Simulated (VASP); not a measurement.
# CdH2O2 in VASP: further runs

One sheet, CdH2O2, is run at these levels: PBE; tasks: single point.

All numbers are computed with VASP 6.6.1; they aren't measurements. Logs are shortened: lines on timing, memory, paths and dates and some standing lists are left out, and cuts for length are marked.

**1. Starting point**

The cell holds a sheet with vacuum, 5 atoms: a = 3.577 Å, b = 3.577 Å, c = 32.140 Å, α = 90.00°, β = 90.00°, γ = 120.00°.

The cell was built by a generator and needn't be a form met in nature.

**2. Single point, PBE**

The input, INCAR:

```
ALGO = Fast
DIPOL = 0.5 0.5 0.296
EDIFF = 1E-6
ENCUT = 520
GGA = PE
IDIPOL = 3
ISIF = 2
ISMEAR = 0
LASPH = T
LCHARG = F
LDIPOL = T
LREAL = F
LWAVE = F
NBANDS = 21
NELM = 100
PREC = Accurate
SIGMA = 0.02
```

The input, KPOINTS:

```
k-points
0
Gamma
  12 12 1
```

The input, POSCAR:

```
CdH2O2
1.0
    3.5771723397      0.0000000000      0.0000000000
   -1.7885861698      3.0979221199      0.0000000000
    0.0000000000      0.0000000000     32.1395202800
Cd H O
1 2 2
Direct
    0.0000000000      0.0000000000      0.2955862414
    0.6666666667      0.3333333333      0.2314592417
    0.3333333333      0.6666666667      0.3597132411
    0.3333333333      0.6666666667      0.3295879912
    0.6666666667      0.3333333333      0.2615844916
```

Potentials or basis: VASP PAW PBE potentials, release 64 (Cd, H, O).

Started as:

```sh
cat potpaw_PBE.64/Cd/POTCAR potpaw_PBE.64/H/POTCAR potpaw_PBE.64/O/POTCAR > POTCAR
mpirun -np 1 vasp_std > vasp.out
```

OUTCAR:

```text
EDIFF = 1E-6
   ENCUT = 520
   GGA = PE
   ISIF = 2
   ISMEAR = 0
   LASPH = T
   LREAL = F
   NELM = 100
   PREC = Accurate

 ion  position               nearest neighbor table
   1  0.000  0.000  0.296-   4 2.34   5 2.34   4 2.34   5 2.34   4 2.34   5 2.34
   2  0.667  0.333  0.231-   5 0.97
   3  0.333  0.667  0.360-   4 0.97
   4  0.333  0.667  0.330-   3 0.97   1 2.34   1 2.34   1 2.34
   5  0.667  0.333  0.262-   2 0.97   1 2.34   1 2.34   1 2.34

  LATTYP: Found a hexagonal cell.
 ALAT       =     3.5771723397
 C/A-ratio  =     8.9846161236

  Lattice vectors:

 A1 = (   3.5771723397,   0.0000000000,   0.0000000000)
 A2 = (  -1.7885861698,   3.0979221199,   0.0000000000)
 A3 = (   0.0000000000,   0.0000000000,  32.1395202800)

Analysis of symmetry for initial positions (statically):
=====================================================================
 Subroutine PRICEL returns:
 Original cell was already a primitive cell.

 Routine SETGRP: Setting up the symmetry group for a
 hexagonal supercell.

 Subroutine GETGRP returns: Found 12 space group operations
 (whereof  6 operations were pure point group operations)
 out of a pool of 24 trial point group operations.

The static configuration has the point symmetry C_3v.
 The point group associated with its full space group is D_3d.

Analysis of symmetry for dynamics (positions and initial velocities):
=====================================================================
 Subroutine PRICEL returns:
 Original cell was already a primitive cell.

 Routine SETGRP: Setting up the symmetry group for a
 hexagonal supercell.

 Subroutine GETGRP returns: Found 12 space group operations
 (whereof  6 operations were pure point group operations)
 out of a pool of 24 trial point group operations.

The dynamic configuration has the point symmetry C_3v.
 The point group associated with its full space group is D_3d.

 Subroutine INISYM returns: Found 12 space group operations
 (whereof  6 operations are pure point group operations),
 and found     1 'primitive' translations

----------------------------------------------------------------------------------------

                                     Primitive cell

  volume of cell :     356.1638

[... 86 lines left out ...]
   ENCUT  =  520.0 eV  38.22 Ry    6.18 a.u.   6.65  6.65 59.76*2*pi/ulx,y,z
   NELM   =    100;   NELMIN=  2; NELMDL= -5     # of ELM steps
   EDIFF  = 0.1E-05   stopping-criterion for ELM
[... 8 lines left out ...]
   TEBEG  =    0.0;   TEEND  =   0.0 temperature during run
   PSTRESS=    0.0 pullay stress
   NELECT =      26.0000    total number of electrons
   NUPDOWN=      -1.0000    fix difference up-down
   EMIN   =  10.00;   EMAX   =-10.00  energy-range for DOS
   EFERMI =   0.00;   METHOD = LEGACY
   ISMEAR =     0;   SIGMA  =   0.02  broadening in eV -4-tet -1-fermi 0-gaus
   EFERMI_NEDOS =   21; number of points for ismear=-14 and -15
   IALGO  =     68    algorithm
   IMIX   =      4    mixing-type and parameters
     AMIX     =   0.40;   BMIX     =  1.00
     AMIX_MAG =   1.60;   BMIX_MAG =  1.00
  volume/ion in A,a.u.               =      71.23       480.70
  Fermi-wavevector in a.u.,A,eV,Ry     =   0.684199  1.292949  6.369279  0.468129
  Thomas-Fermi vector in A             =   1.763783
   LORBIT       =      0    0 simple, 1 ext, 2 COOP (PROOUT), +10 PAW based schemes
   GGA     = PE    functional components
   LHFCALC =     F    Hartree Fock is set to
   AEXX    =    0.0000 exact exchange contribution
   IVDW    =     0    specifies the selected vdW correction
   LEPSILON=     F    determine dielectric tensor
   LRPA    =     F    only Hartree local field effects (RPA)
 non-spin polarized calculation
 RMM-DIIS sequential band-by-band and
 Gauss-broadening in eV      SIGMA  =   0.02
  energy-cutoff  :      520.00
  volume of cell :      356.16
 maximum number of plane-waves:      9695
 NGX is ok and might be reduce to    28
   NGX = 13   NGY = 13   NGZ =119

 dipolmoment           0.000000      0.000000      0.000001 electrons x Angstroem

 number of electron      26.0000005 magnetization

 dipolmoment           0.000000      0.000000     -0.000001 electrons x Angstroem

 Free energy of the ion-electron system (eV)
  ---------------------------------------------------
  ext. energy  EPLUGINS =         0.00000000
  ---------------------------------------------------
  free energy    TOTEN  =       -22.48056569 eV

  energy without entropy =      -22.48056569  energy(sigma->0) =      -22.48056569

 E-fermi :  -3.7929     XC(G=0):  -1.7885

 val. band max:       -3.9330856525   @ k =   0.0000   0.0000   0.0000
 cond. band min:      -1.6532954548   @ k =   0.0000   0.0000   0.0000
 fundamental gap:      2.2797901977
 Fermi energy:        -3.7929287033

 k-point     1 :       0.0000    0.0000    0.0000
  band No.  band energies     occupation
      1     -21.9178      2.00000
      2     -21.5669      2.00000
      3     -10.9543      2.00000
      4     -10.0479      2.00000
      5     -10.0479      2.00000
      6      -9.3805      2.00000
[... 445 lines left out ...]
     20       4.8686      0.00000
     21       6.0987      0.00000

------------------------ aborting loop because EDIFF is reached ----------------------------------------

 vacuum level on the upper side and lower side of the slab       (xc-potential included)        -0.007        -0.007

  FORCE on cell =-STRESS in cart. coord.  units (eV):
  Direction    XX          YY          ZZ          XY          YZ          ZX
  --------------------------------------------------------------------------------------
  -------------------------------------------------------------------------------------
  Total        0.1572578      0.1572578      0.3176584      0.0000000     -0.0000000      0.0000000
  in kB        0.7074129      0.7074129      1.4289636      0.0000000     -0.0000000      0.0000000
  external PRESSURE =       0.9479298 kB  Pullay stress =       0.0000000 kB

 VOLUME and BASIS-vectors are now :
 -----------------------------------------------------------------------------
  energy-cutoff  :      520.00
  volume of cell :      356.16
      direct lattice vectors                 reciprocal lattice vectors
     3.577172340  0.000000000  0.000000000     0.279550412  0.161398505  0.000000000
    -1.788586170  3.097922120  0.000000000     0.000000000  0.322797011  0.000000000
     0.000000000  0.000000000 32.139520280     0.000000000  0.000000000  0.031114341

 POSITION                                       TOTAL-FORCE (eV/Angst)
 -----------------------------------------------------------------------------------
      0.00000      0.00000      9.50000        -0.000000      0.000000      0.000000
      1.78859      1.03264      7.43899        -0.000000      0.000000     -0.125742
     -0.00000      2.06528     11.56101        -0.000000      0.000000      0.125742
     -0.00000      2.06528     10.59280         0.000000      0.000000     -0.056076
      1.78859      1.03264      8.40720         0.000000     -0.000000      0.056076
 -----------------------------------------------------------------------------------
    total drift:                               -0.000000      0.000000     -0.000112

  FREE ENERGIE OF THE ION-ELECTRON SYSTEM (eV)
  ---------------------------------------------------
  free  energy   TOTEN  =       -22.4805656885 eV

  energy  without entropy=      -22.4805656885  energy(sigma->0) =      -22.48056569

 vacuum level on the upper side and lower side of the slab         0.555         0.555
```

OSZICAR:

```text
N       E                     dE             d eps       ncg     rms          rms(c)
DAV:   1     0.224433231036E+03    0.22443E+03   -0.91906E+03   838   0.881E+02
DAV:   2     0.901982838504E+01   -0.21541E+03   -0.20287E+03  1124   0.225E+02
DAV:   3    -0.257810117346E+02   -0.34801E+02   -0.34642E+02   973   0.996E+01
DAV:   4    -0.266388295393E+02   -0.85782E+00   -0.85690E+00  1020   0.183E+01
[... 15 lines left out ...]
RMM:  20    -0.224805440593E+02   -0.52029E-04   -0.92725E-06  1038   0.142E-02    0.363E-03
RMM:  21    -0.224805581575E+02   -0.14098E-04   -0.16605E-06   894   0.493E-03    0.237E-03
RMM:  22    -0.224805626261E+02   -0.44686E-05   -0.76114E-07   843   0.386E-03    0.481E-04
RMM:  23    -0.224805652143E+02   -0.25882E-05   -0.33451E-07   819   0.279E-03    0.855E-04
RMM:  24    -0.224805656885E+02   -0.47420E-06   -0.46653E-08   668   0.118E-03
   1 F= -.22480566E+02 E0= -.22480566E+02  d E =-.989262E-25
```

stdout:

```text
POSCAR found type information on POSCAR CdH O
 POSCAR found :  3 types and       5 ions
 scaLAPACK will be used
 LDA part: xc-table for (Slater+PW92), standard interpolation
 POSCAR, INCAR and KPOINTS ok, starting setup
 FFT: planning ... GRIDC
 FFT: planning ... GRID_SOFT
 FFT: planning ... GRID
 WAVECAR not read
 entering main loop
```

Run time: 2.8 min. Hardware: 1 thread of AMD EPYC 9R45 (Zen 5), shared host; peak memory 0.5 GiB.

What came out:

| Item | Value |
| --- | --- |
| Free energy | -22.4806 eV |
| Largest force | 0.126 eV/Å |
| Band gap on the k mesh | 2.28 eV, direct |

Forces on the atoms (eV/Å):
```
Cd   0.000  0.000  0.000
H    0.000  0.000 -0.126
H    0.000  0.000  0.126
O    0.000  0.000 -0.056
O    0.000  0.000  0.056
```

A hybrid or GW would open this gap; PBE tends to underestimate it.

**3. Single point, PBE (species swapped into a sheet of the CdH2O2 type)**

The input, INCAR:

```
SYSTEM = CdH2O2
PREC = Accurate ; ENCUT = 520
EDIFF = 1E-7 ; ISMEAR = 0
SIGMA = 0.02 ; LREAL = .False.
LASPH = .True. ; NELM = 100
ALGO = Fast ; ISIF = 2
LWAVE = .False. ; LCHARG = .False.
LDIPOL = .True. ; IDIPOL = 3
DIPOL = 0.5 0.5 0.296 ; GGA = PE
NBANDS = 21
```

The input, KPOINTS:

```
Automatic mesh
0
Gamma
  12 12 1
  0 0 0
```

POSCAR is that of step 2.

Potentials or basis: VASP PAW PBE potentials, release 64 (Cd, H, O).

Started as:

```sh
cat potpaw_PBE.64/Cd/POTCAR potpaw_PBE.64/H/POTCAR potpaw_PBE.64/O/POTCAR > POTCAR
mpirun -np 1 vasp_std > vasp.out
```

Wall time 3.3 min (1 thread of AMD EPYC 9R45 (Zen 5), shared host); peak memory 0.49 GiB.

The run converged. Its results:

```yaml
Free_energy: -22.4806 eV
Largest_force: 0.126 eV/Å
Band_gap_on_the_k_mesh: 2.28 eV, direct
```

Forces on the atoms (eV/Å):
```
Cd   0.000  0.000  0.000
H    0.000  0.000 -0.126
H    0.000  0.000  0.126
O    0.000  0.000 -0.056
O    0.000  0.000  0.056
```

Levels at points of the mesh, in eV from the valence-band top:
```
           k point  band 11  band 12  band 13  band 14  band 15  band 16
(0.00, 0.00, 0.00)    -0.88     0.00     0.00     2.28     3.51     4.43
(0.50, 0.00, 0.00)    -2.05    -1.67     0.00     6.15     6.20     7.42
```

**4. Single point, PBE (species swapped into a sheet of the CdH2O2 type)**

The input, INCAR:

```
SYSTEM = CdH2O2
PREC = Accurate
ENCUT = 520
EDIFF = 1E-7
ISMEAR = 0
SIGMA = 0.02
LREAL = .False.
LASPH = .True.
NELM = 100
ALGO = Fast
ISIF = 2
LWAVE = .False.
LCHARG = .False.
LDIPOL = .True.
IDIPOL = 3
DIPOL = 0.5 0.5 0.296
GGA = PE
NBANDS = 21
```

KPOINTS is that of step 3.

The input, POSCAR:

```
CdH2O2
1.0
    3.5699248678      0.0000000000      0.0000000000
   -1.7849624339      3.0916456251      0.0000000000
    0.0000000000      0.0000000000     32.1395202800
Cd H O
1 2 2
Direct
    0.0000000000      0.0000000000      0.2955862414
    0.6666666667      0.3333333333      0.2312774604
    0.3333333333      0.6666666667      0.3598950224
    0.3333333333      0.6666666667      0.3297746841
    0.6666666667      0.3333333333      0.2613977987
```

Started as:

```sh
cat potpaw_PBE.64/Cd/POTCAR potpaw_PBE.64/H/POTCAR potpaw_PBE.64/O/POTCAR > POTCAR
mpirun -np 1 vasp_std > vasp.out
```

It took 3.3 min on 1 thread of AMD EPYC 9R45 (Zen 5), shared host; peak memory 0.49 GiB.

It converged, with:

```yaml
Free_energy: -22.4802 eV
Largest_force: 0.129 eV/Å
Band_gap_on_the_k_mesh: 2.28 eV, direct
```

Forces on the atoms (eV/Å):
```
Cd   0.000  0.000  0.000
H    0.000  0.000 -0.129
H    0.000  0.000  0.129
O    0.000  0.000 -0.078
O    0.000  0.000  0.078
```

Levels at points of the mesh, in eV from the valence-band top:
```tsv
k point	band 11	band 12	band 13	band 14	band 15	band 16
(0.00, 0.00, 0.00)	-0.88	0.00	0.00	2.28	3.51	4.43
(0.50, 0.00, 0.00)	-2.07	-1.67	-0.01	6.16	6.20	7.43
```
